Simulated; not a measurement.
# WCl4: computed properties

These are results of an electronic-structure code, DFT PBE, scalar-relativistic, plane waves, PAW, not measurements.

Settings: cutoff 420 eV, Γ-centred mesh 6×6×6 on the computed 5-atom cell, Gaussian smearing of 0.10 eV; no spin polarisation.

The structure is relaxed at this level of theory with its symmetry kept, and needn't be the ground state of this composition.

Space group P31m (No. 157), trigonal, a = 6.885 Å, c = 6.658 Å. W is surrounded by 4 Cl at 2.24 Å; Cl on a site of symmetry m has 1 W at 2.24 Å; Cl on a site of symmetry 3m is surrounded by 1 W at 2.24 Å.

| Quantity | Value |
| --- | --- |
| Volume per atom | 54.66 Å³ |
| Formation energy from the elements' standard states (uncorrected) | -0.592 eV/atom |
| Kohn–Sham band gap | none (metal) |
| Density of states at the Fermi level | 43.8 states/eV per cell |
| Orbital (Löwdin) character within 0.5 eV of the Fermi level | W 5d 68 %, Cl 3p 29 % |
| Bader charge by site (e) | W (1 in the cell) 1.83, Cl (3 in the cell) -0.46, Cl (1 in the cell) -0.46 |

Spin-orbit coupling is left out, which matters for the bands of heavy elements. The cell holds layers, chains or molecules and no dispersion correction was added, so their binding is poorly described. Spin polarisation was left out, and a magnetic state may lie lower.

The cell was found from a structure generator's guess, not taken from experiment. Löwdin shares on free-atom orbitals overweight diffuse shells.

Wall-clock times with 5 atoms in the input, where recorded: PBE cell relaxation, 29 s; PBE single point, 85 s. They ran on one thread of Intel Xeon 6975P-C (Granite Rapids). Launch command: `dft run input.yaml --threads 1 --pin off --max-ram 2560MiB --backend cpu --events-out ev --progress --plain --runs-dir out`. This isn't a like-for-like benchmark. The hosts were shared with other jobs. The program was a development build.
